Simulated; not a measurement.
The elements of this relaxed trial crystal are hidden behind letters.

```
lattice vectors (Å)
  -1.9696    9.8575    2.7882
   1.9696   -9.8575    2.7882
   1.9696    9.8575   -2.7882
fractional positions
X 0.8804 0.6304 0.2500
X 0.1196 0.3696 0.7500
X 0.3230 0.3708 0.9523
X 0.0815 0.6292 0.4523
X 0.9185 0.3708 0.5477
X 0.6770 0.6292 0.0477
Z 0.5316 0.3824 0.1491
Z 0.7333 0.3824 0.3509
Z 0.4684 0.6176 0.8509
Z 0.2667 0.6176 0.6491
```

Level of theory: DFT PBE, scalar-relativistic, plane waves, PAW. Settings of the last relaxation (10-atom cell): 420 eV, 12×12×12 k points, Gaussian smearing of 0.02 eV, no spin polarisation.

```
Space group                                  : Imma (No. 74)
Conventional cell                            : a = 3.939 Å, b = 19.715 Å, c = 5.576 Å
Volume per atom                              : 21.65 Å³
Density                                      : 3.52 g/cm³
Energy over the elements                     : +0.014 eV/atom
Gap on the 12×12×12 mesh of the 10-atom cell : 0.38 eV
```

Energies are uncorrected and count from the elements' standard states at the same level.

Q: X is a p-block element of period 3 and Z is a p-block element of period 4. Which elements are they?

A: X = Si, Z = Ge, so the formula is Si3Ge2. Density times volume gives a mean mass of 3.52 × 21.65/1.6605 = 45.9 u per atom, and this set has 45.9 u. Among the elements that the hints allow, noble gases aside, only these give it. Si on a site of symmetry mm2 has 2 Si at 2.38 Å and 2 Ge at 2.42 Å; Si on a site of symmetry m is surrounded by 3 Si at 2.37–2.39 Å and 1 Ge at 2.43 Å; Ge has 2 Si at 2.42–2.43 Å and 2 Ge at 2.46 Å.

Kohn–Sham gaps at this level usually fall short of measured ones. A later test with randomly moved atoms came back to the same energy, though modes that don't fit the test's cell weren't probed. Small gaps are read on the mesh alone, and bands can cross between its points.

Cost: of two of the runs behind this (PBE cell relaxation; inputs of 10 atoms), the shorter took 80 s of wall time and the longer 13 min, on one thread of Arm Neoverse V2. Launch command: `dft run input.yaml --threads 1 --pin off --max-ram 2560MiB --backend cpu --events-out ev --progress --plain --runs-dir out`. The hosts were shared, and the program was a development build.
